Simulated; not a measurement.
# Electric field gradients in SnO under strain

The cell is a COD entry, relaxed with PBE at fixed cell and then changed (z stretched by 2 %, ions relaxed).

```yaml
crystal:
  lattice:
    - [2.50000, -2.86000, 0.00000]
    - [2.50000, 2.86000, 0.00000]
    - [0.00000, 0.00000, 11.34240]
  atoms:
    - { symbol: Sn, position: [0.00001, 0.99999, 0.98382] }
    - { symbol: Sn, position: [0.99999, 0.00001, 0.48382] }
    - { symbol: Sn, position: [0.49987, 0.50013, 0.27318] }
    - { symbol: Sn, position: [0.50013, 0.49987, 0.77318] }
    - { symbol: O, position: [0.99999, 0.49998, 0.37850] }
    - { symbol: O, position: [0.00001, 0.50002, 0.87850] }
    - { symbol: O, position: [0.50002, 0.00001, 0.37850] }
    - { symbol: O, position: [0.49998, 0.99999, 0.87850] }
```

Atoms are numbered from 1 in the order listed; like atoms form one site, named after its first atom.

All values are calculated (DFT, PBE, plane waves and PAW, scalar-relativistic, 420 eV cutoff, Γ-centred 8×8×3 k-points, Fermi–Dirac smearing 0.02 eV), not measured.

C_Q = eQV_zz/h, which is 24.18 MHz for Q = 1 b and V_zz = 10²¹ V/m²; η = (V_xx − V_yy)/V_zz.

O-17: I = 5/2, Q = -25.58 mb. Nuclear quadrupole moments: year-2017 set (Pyykkö).

(1) Which values are expected at the nuclei?

## Answers

(1) 

```csv
site,atoms (order as listed),first shell,"V_xx, V_yy, V_zz (10²¹ V/m²)",η,C_Q (MHz)
Sn,"1, 2, 3, 4",4 O at 2.24 Å,"6.39, 12.18, -18.57",0.31,–
O,"5, 6, 7, 8",4 Sn at 2.24 Å,"1.49, 3.56, -5.06",0.41,3.13
```

At Sn V_zz points towards the open side of its shell (within 1°).

Sn has no stable isotope with a ground-state quadrupole moment in the table, so no C_Q is given.

Without spin–orbit coupling (the program notes it for Sn) the gradients can shift by some per cent, and by up to a factor of two, as the program warns. The database positions were far from equilibrium, so the relaxed structure may not be the compound's real one.

The relaxation (4 steps) took 64 s of wall time (60 s of CPU time) and 0.6 GiB at its peak, on 1 thread of Intel Xeon 6975P-C (Granite Rapids) (x86_64; 16 cores open to the job, memory cap 3.0 GiB, no GPU), a shared host with a load of 0.5 a core.
